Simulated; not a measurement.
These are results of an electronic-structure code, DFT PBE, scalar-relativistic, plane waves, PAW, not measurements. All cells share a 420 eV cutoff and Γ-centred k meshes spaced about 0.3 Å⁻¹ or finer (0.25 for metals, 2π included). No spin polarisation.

Temperature and zero-point effects are left out.

Two relaxed structures of Lu3HgH4:

1.

Space group P4/mmm (No. 123). a = 3.598 Å, b = 3.598 Å, c = 8.561 Å, α = 90.00°, β = 90.00°, γ = 90.00°
| atom | site | symmetry | x | y | z |
| --- | --- | --- | --- | --- | --- |
| Lu | 2h | 4mm | 0.5000 | 0.5000 | 0.7137 |
| Lu | 1a | 4/mmm | 0.0000 | 0.0000 | 0.0000 |
| Hg | 1b | 4/mmm | 0.0000 | 0.0000 | 0.5000 |
| H | 4i | 2mm. | 0.5000 | 0.0000 | 0.8562 |

2.

Space group R3m:H (No. 160). a = 6.960 Å, b = 6.960 Å, c = 8.995 Å, α = 90.00°, β = 90.00°, γ = 120.00°
```
atom  site  symmetry       x       y       z
  Lu    9b        .m  0.1721  0.8279  0.1909
  Hg    3a        3m  0.3333  0.6667  0.6058
   H    9b        .m  0.4656  0.5344  0.0796
   H    3a        3m  0.3333  0.6667  0.2789
```

Task: Which is lower in energy, and by how much?

Result: Cell 1 is lower, by 253 meV/atom. Cell 1 has space group P4/mmm (No. 123), 13.9 Å³/atom and no gap on its mesh; cell 2 has space group R3m (No. 160), 15.7 Å³/atom and no gap. Counting H atoms around Hg and Lu (those within 1.25 times the shortest such distance or 1.15 times the sum of covalent radii; the shortest distance is added where it is long for a bond; a slash parts the counts of unlike sites), cell 1 has Lu 4/8, Hg 8 from 3.5 Å and cell 2 has Lu 4, Hg 4 from 2.9 Å. The denser one is the lower, and pressure would at first widen the difference. In cell 1, Lu on a site of symmetry 4mm has 4 H at 2.17 Å and 4 Hg at 3.13 Å; Hg is surrounded by 8 Lu at 3.13 Å, 8 H at 3.54 Å and 4 Hg at 3.60 Å; around H lie 4 Lu at 2.17–2.18 Å, 5 H at 2.46–2.54 Å, 8 H at 3.54–3.60 Å and 2 Hg at 3.54 Å; 1 more site not described. In cell 2, Lu is surrounded by 4 H at 2.05–2.10 Å and 1 Hg at 3.07 Å; Hg has 4 H at 2.94–2.98 Å and 3 Lu at 3.07 Å; H on a site of symmetry m is surrounded by 3 Lu at 2.05 Å, 1 H at 2.40 Å, 3 H at 2.71–2.76 Å and 1 Hg at 2.98 Å; 1 more site not described. Both come from trial cells of a structure search.

These runs have no spin–orbit coupling, which can matter for Hg. With hydrogen, zero-point motion can shift such differences by 10 meV/atom or more. With atoms moved at random, cell 1 came back. Cell 2 had no clear such test and can be a saddle point.

Wall-clock times, where recorded: PBE cell relaxation (2 runs, 8 atoms), 91 s to 1.7 min each on one thread; PBE phonon run, 8.6 min on 3 threads. They ran on Intel Xeon 6975P-C (Granite Rapids). Launch command of the longest: `dft run input.yaml --threads 3 --pin off --max-ram 7680MiB --backend cpu --events-out ev --progress --plain --runs-dir out`. The times give a sense of scale, and aren't a controlled comparison. The hosts were shared, and the program was a development build.
